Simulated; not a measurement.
Computed with an electronic-structure code, DFT PBE, scalar-relativistic, plane waves, PAW. All cells share a 420 eV cutoff and Γ-centred k meshes spaced at most about 0.3 Å⁻¹ (about 0.25 or finer for metals, 2π included). No spin polarisation.

These are static total energies at zero pressure.

Problem. Which of these relaxed structures of AlInAsP3 is the lowest in energy?
A.

Space group P-6m2 (No. 187). a = 5.194 Å, b = 5.194 Å, c = 5.196 Å, α = 90.00°, β = 90.00°, γ = 120.00°
| atom | site | symmetry | x | y | z |
| --- | --- | --- | --- | --- | --- |
| Al | 1a | -6m2 | 0.0000 | 0.0000 | 0.0000 |
| In | 1e | -6m2 | 0.6667 | 0.3333 | 0.0000 |
| P | 3k | mm2 | 0.2814 | 0.1407 | 0.5000 |
| As | 1c | -6m2 | 0.3333 | 0.6667 | 0.0000 |

B.

Space group P-6m2 (No. 187). a = 5.467 Å, b = 5.467 Å, c = 5.162 Å, α = 90.00°, β = 90.00°, γ = 120.00°
| atom | site | symmetry | x | y | z |
| --- | --- | --- | --- | --- | --- |
| Al | 1e | -6m2 | 0.6667 | 0.3333 | 0.0000 |
| In | 1a | -6m2 | 0.0000 | 0.0000 | 0.0000 |
| P | 3k | mm2 | 0.6027 | 0.8014 | 0.5000 |
| As | 1c | -6m2 | 0.3333 | 0.6667 | 0.0000 |

C.

Space group P4/mmm (No. 123). a = 3.828 Å, b = 3.828 Å, c = 9.617 Å, α = 90.00°, β = 90.00°, γ = 90.00°
| atom | site | symmetry | x | y | z |
| --- | --- | --- | --- | --- | --- |
| Al | 1c | 4/mmm | 0.5000 | 0.5000 | 0.0000 |
| In | 1a | 4/mmm | 0.0000 | 0.0000 | 0.0000 |
| P | 2g | 4mm | 0.0000 | 0.0000 | 0.7252 |
| P | 1b | 4/mmm | 0.0000 | 0.0000 | 0.5000 |
| As | 1d | 4/mmm | 0.5000 | 0.5000 | 0.5000 |

D.

Space group P-6m2 (No. 187). a = 6.366 Å, b = 6.366 Å, c = 3.822 Å, α = 90.00°, β = 90.00°, γ = 120.00°
```tsv
atom	site	symmetry	x	y	z
Al	1a	-6m2	0.0000	0.0000	0.0000
In	1c	-6m2	0.3333	0.6667	0.0000
P	3k	mm2	0.9789	0.4895	0.5000
As	1e	-6m2	0.6667	0.3333	0.0000
```

Solution. A. The next of these, B, lies 103 meV/atom higher. A holds P–P units of three or more atoms (shortest 2.19 Å); B holds P–P units of three or more atoms (shortest 2.21 Å); C holds P–P units of three or more atoms (shortest 2.17 Å) (bonds between like non-metal atoms; other contacts aren't counted). All come from invented guesses. The lowest form computed isn't among them: it has space group P4mm (No. 99), 19.9 Å³/atom and lies 153 meV/atom below the best shown. Even the lowest of the cells shown lies +0.34 eV/atom against the elements.

Cells relaxed within their symmetry can be saddle points. Some types were kept out of the candidates beforehand, so the set may lack a known form.
